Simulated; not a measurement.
## YbNi2, settings compared

Launch command:

```bash
dft run input.yaml --threads 1 --pin off --max-ram 2560MiB --backend cpu --events-out ev --progress --plain --runs-dir out
```

input.yaml:

```yaml
crystal:
  lattice:
    - [0.0, 3.541725, 3.541725]
    - [3.541725, 0.0, 3.541725]
    - [3.541725, 3.541725, 0.0]
  atoms:
    - { symbol: Ni, position: [0.625, 0.625, 0.625] }
    - { symbol: Ni, position: [0.125, 0.625, 0.625] }
    - { symbol: Ni, position: [0.625, 0.625, 0.125] }
    - { symbol: Ni, position: [0.625, 0.125, 0.625] }
    - { symbol: Yb, position: [0.0, 0.0, 0.0] }
    - { symbol: Yb, position: [0.25, 0.25, 0.25] }
  symmetry: { tolerance: 0.0003 }
kpoints:
  mp_grid: { grid: [5, 5, 5], shift: [0, 0, 0] }
magnetization:
  spin_polarized: false
scf:
  occupations: { method: fermi_dirac }
hamiltonian:
  pseudopotentials: { kind: paw }
  xc: r2scan
basis:
  ecutwfc: 500
output:
  forces: true
  stress: true
  eigenvalues: true
relax:
  max_steps: 40
  cell: {}
```

Origin of the cell: a known structure type with other elements, at an estimated volume, so it need not be a known compound.

The smearing width isn't typed, so it takes its default of 0.1 eV.

Output of this run (shortened):

```
Pseudopotentials: kind: paw
Pseudopotential: Ni, paw, valence charge 18, recommended cutoff 500 eV (meta_gga), Ni.paw
Pseudopotential: Yb, paw, valence charge 24, recommended cutoff 500 eV (meta_gga), Yb.paw
Functional definition: r2SCAN
  exchange = r2scan_x(k0 = k0, k1 = k1, a1 = a1)
  correlation = r2scan_c
Crystal: 6 atoms, lattice volume = 88.853 Å³
Basis set: ecut = 500 eV, 2229 PW (Γ), exchange–correlation on 160×160×160 points (64 copies of the dense FFT grid, shifted against one another)
Bands: 72, of which v1, the nominal top of the filled ones, is band 60 counted from 1 (59 counted from 0)
Symmetry: 48 space group operations
Space group: Fd-3m (ITA 227), of the structure as read, at distance tolerance 1.3e-3 Å
[… 7 lines left out …]
Initial density: superposition of atomic densities (neutral atoms: chi_scale 0, normalization atom), corrected by the library's trained network
Functional: x = r2scan, c = r2scan; τ floored in thin density (d = 2e-4 eV/Å³)
SCF iter   1: F=—  HF=-50994.715071 eV  Δρ=3.75e-2  dr2=9.76e-1  dr2_τ=1.69e-1
SCF iter   2: F=—  HF=-50999.288638 eV  Δρ=3.75e-1  dr2=1.23e2  dr2_τ=1.21e-1  defer=30  recentre
SCF iter   3: F=—  HF=-50994.974612 eV  Δρ=2.97e-2  dr2=6.02e-1  dr2_τ=1.38e-2  defer=5
SCF iter   4: F=—  HF=-50994.915161 eV  Δρ=1.54e-2  dr2=1.77e-1  dr2_τ=3.54e-3  defer=10
SCF iter   5: F=—  HF=-50994.891719 eV  Δρ=5.71e-3  dr2=3.13e-2  dr2_τ=9.05e-4  defer=10
[… 5 lines left out …]
SCF iter  11: F=—  HF=-50994.893117 eV  Δρ=8.60e-4  dr2=6.07e-4  dr2_τ=2.10e-6  defer=19
SCF iter  12: F=—  HF=-50994.893082 eV  Δρ=8.06e-5  dr2=4.37e-6  dr2_τ=8.15e-8  defer=19
SCF iter  13: F=—  HF=-50994.893091 eV  Δρ=5.02e-5  dr2=1.22e-6  dr2_τ=3.62e-8  defer=19
SCF iter  14: F=—  HF=-50994.893091 eV  Δρ=2.81e-5  dr2=5.44e-7  dr2_τ=3.01e-8  defer=19
SCF iter  15: F=-50994.893091 eV  HF=-50994.893091 eV  Δρ=6.18e-6  dr2=2.33e-8  dr2_τ=2.64e-10
relax step   1: F+E_penalty+E_count = -50994.893091 eV  Δ(F+E_penalty+E_count) = +0.000e0 eV  max|allowed force component| = 6.385e-19 eV/Å  Δτ_max = 0.0000 Å  P = -1.545 GPa  Ω = 88.853 Å³ […]
relax step   2: F+E_penalty+E_count = -50994.899502 eV  Δ(F+E_penalty+E_count) = -6.411e-3 eV  max|allowed force component| = 7.324e-18 eV/Å  Δτ_max = 0.0000 Å  P = -0.084 GPa  Ω = 87.757 Å³ […]
relax step   3: F+E_penalty+E_count = -50994.899562 eV  Δ(F+E_penalty+E_count) = -6.017e-5 eV  max|allowed force component| = 8.866e-18 eV/Å  Δτ_max = 0.0000 Å  P = +0.003 GPa  Ω = 87.695 Å³ […]
relax step   4: F+E_penalty+E_count = -50994.898821 eV  Δ(F+E_penalty+E_count) = +7.412e-4 eV  max|allowed force component| = 9.565e-18 eV/Å  Δτ_max = 0.0000 Å  P = -0.007 GPa  Ω = 87.695 Å³  stress off target by 7.15e-3 GPa […]
SCF 4 converged in 11 iterations: F = -50994.898821 eV  dr2 = 7.72e-12
basis re-selected at this cell: Δ(F+E_penalty+E_count) = +7.412e-4 eV, ΔP = -0.010 GPa vs the last step (what re-selecting the basis moved, of the pressure what is left beyond the Pulay corre […]
SCF converged after 11 iterations
Free energy (F): -50994.898821 eV
Harris-Foulkes:  -50994.898821 eV  (|F-HF|=7.28e-12)
Internal energy: -50994.505191 eV  (E = F + TS)
E sigma→0 (E₀):  -50994.702006 eV
Entropy (-TS):   -0.393630 eV (-65.605 meV/atom)
Fermi energy:    17.760958 eV
--- Per-component energies (eV) ---
  E_band       = -905.609269
  E_kinetic    = 1868.576248
  E_local      = -24362.725588  (includes V_loc(G=0)·N_el)
  E_nonlocal   = 3617.583134
  E_hartree    = 10415.170557
  E_xc         = -646.860157
  E_vxc        = -941.644305  (∫ρ·V_xc dr)
  E_paw        = -21289.217190  (= ΣΔE_a)
  E_vpaw       = -1982.116086  (= ΣTr[D̂ρ^β])
  E_aug_tail   = 0.000911  (compensation charges beyond the density's cutoff)
  E_vtau       = 64.375208  (kinetic-family band-sum trace: ∫τ·v_τ [+ j·A + Jᵃ·Aᵃ] dr)
  E_ewald      = -20597.531244
  E_core_change = 0.498138  (= ΣΔE_core)
  E_smearing   = -0.393630  (= −TS)
  Σ components = -50994.898821   (vs F -50994.898821, Δ=0.00e0)
--- Forces (eV/Å), atoms counted from 1 ---
  atom   1  Ni     0.000000     0.000000     0.000000
  atom   2  Ni     0.000000     0.000000     0.000000
  atom   3  Ni    -0.000000     0.000000     0.000000
  atom   4  Ni     0.000000    -0.000000     0.000000
  atom   5  Yb     0.000000    -0.000000     0.000000
  atom   6  Yb    -0.000000     0.000000    -0.000000
  max |Σ_I F_I| component: 2.46e-18 eV/Å
--- Stress (GPa, compression-positive) ---
       -0.007150       0.000000       0.000000
       -0.000000      -0.007150       0.000000
        0.000000       0.000000      -0.007150
  P = ⅓ Tr σ = -0.0072 GPa (-0.072 kbar)
--- Relaxed structure (3 steps of the walk, 3 accepted, 1 SCFs on fresh bases) ---
  F+E_penalty+E_count = -50994.898821 eV   max|allowed force component| = 9.565e-18 eV/Å   (the final SCF, on the basis selected at the relaxed cell)
  cell:  # Å, volume = 87.6950 Å³
    - [0.0, 3.526265, 3.526265]
    - [3.526265, 0.0, 3.526265]
    - [3.526265, 3.526265, 0.0]
  atoms:
    - { symbol: Ni, position: [0.625, 0.625, 0.625] }
    - { symbol: Ni, position: [0.125000, 0.625, 0.625] }
    - { symbol: Ni, position: [0.625, 0.625, 0.125000] }
    - { symbol: Ni, position: [0.625, 0.125000, 0.625] }
    - { symbol: Yb, position: [0.0, 0.0, 0.0] }
    - { symbol: Yb, position: [0.25, 0.25, 0.25] }
```

The same input was run again with these changes:

1. `crystal.symmetry` { tolerance: 0.0003 } → { detect: false }
2. `scf.occupations.method` fermi_dirac → gaussian; `scf.occupations.width` default → 0.1
3. `accuracy` default → low
4. `total_charge` default → 10; `scf.max_iter` default → 80

```tsv
run	end	SCF iterations	volume (Å³/atom)	max force component (eV/Å)	moment (μB)	ΔE(σ→0) (meV/atom)
base	converged	49	14.62	0.000	–	0
1	converged	78	14.62	0.001	–	0.00
2	converged	57	14.57	0.000	–	0.80
3	converged	50	14.62	0.000	–	0.00
4	converged	585	63.78	0.000	–	–
```

Energies are compared only where functional, datasets, charge and starting cell are the same.

Not properties of the system: run 4 (a charge that the system can't hold).

Caveats of the base run: f shells without a U or exact exchange are poorly placed; no spin polarisation, so a magnetic state may lie lower; no spin-orbit coupling, though heavy elements are present; the k mesh is coarse if the cell is a metal; the relaxation held the start's symmetry, so the end may be a saddle point.

Run 1: the displaced walk ended near the symmetry of the start; the program displaced the start to leave a saddle point.
Run 4: charged cell with a uniform background, whose pressure depends on convention; the program can leave such a cell on a higher state.

Time of the base run: 28 s on 1 thread of Intel(R) Xeon(R) 6975P-C (Granite Rapids), with other jobs on the host, peak memory 0.76 GiB, from the program's own first density.
